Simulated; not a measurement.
All numbers below come from DFT PBE, scalar-relativistic, plane waves, PAW. All cells share a 420 eV cutoff and Γ-centred k meshes spaced at most about 0.3 Å⁻¹ (about 0.25 or finer for metals, 2π included). No spin polarisation.

Temperature and zero-point effects are left out.

Two forms of AsP2 were relaxed alike.

A.

```xyz
6
Lattice="6.5817 0.0000 0.0000 0.0000 6.5817 0.0000 0.0000 0.0000 2.5951" Properties=species:S:1:pos:R:3 pbc="T T T"
P     5.8034    4.0691    0.0000
P     0.7783    2.5126    0.0000
P     4.0691    0.7783    0.0000
P     2.5126    5.8034    0.0000
As    3.2908    3.2908    0.0000
As    0.0000    0.0000    0.0000
```

B.

```xyz
3
Lattice="-1.5970 5.0119 2.4322 1.5970 -5.0119 2.4322 1.5970 5.0119 -2.4322" Properties=species:S:1:pos:R:3 pbc="T T T"
P     0.0000    8.9131    0.3183
P     0.0000    1.1107    0.3183
As    1.5970    0.0000    1.7971
```

Question: Which would you expect to be lower, and how large is the difference?

Answer: A is lower, by 168 meV/atom. A has space group P4/mbm (No. 127), 18.7 Å³/atom and no gap on its mesh; B has space group Imm2 (No. 44), 26.0 Å³/atom and no gap. Counting all near atoms (for each partner element, those within 1.25 times its shortest distance or 1.15 times the sum of covalent radii, where it is the nearest in units of that sum or under 1.3; a plus sign parts groups by distance over the sum of covalent radii), A has As 6, P 1+4 and B has As 4, P 3. A holds P–P pairs (shortest 2.20 Å) and As–As chains (shortest 2.60 Å); B holds P–P pairs (shortest 2.22 Å). Even the lower one lies +0.22 eV/atom against the reference forms of the elements (uncorrected), so neither is stable at this level. In A, P is surrounded by 1 P at 2.20 Å, 2 P at 2.60 Å and 2 As at 2.63 Å; As is surrounded by 2 As at 2.60 Å and 4 P at 2.63 Å. In B, around P lie 1 P at 2.22 Å and 2 As at 2.44 Å; As is surrounded by 4 P at 2.44 Å. Origin: A, invented; B, invented, then shaken at random and relaxed again. The lowest form computed isn't among them: it has the marcasite type, space group Pnnm (No. 58), 19.7 Å³/atom and lies 23 meV/atom below the best shown.

Weakly bound directions are ill-defined at this level, which has no dispersion term (Imm2), and this can change margins and order among such cells. In Imm2 an odd number of electrons in the primitive cell allows no gap without spin; a larger cell or a magnetic state could open one. Cells relaxed within their symmetry can be saddle points. Some types were kept out of the candidates beforehand, so the set may lack a known form.
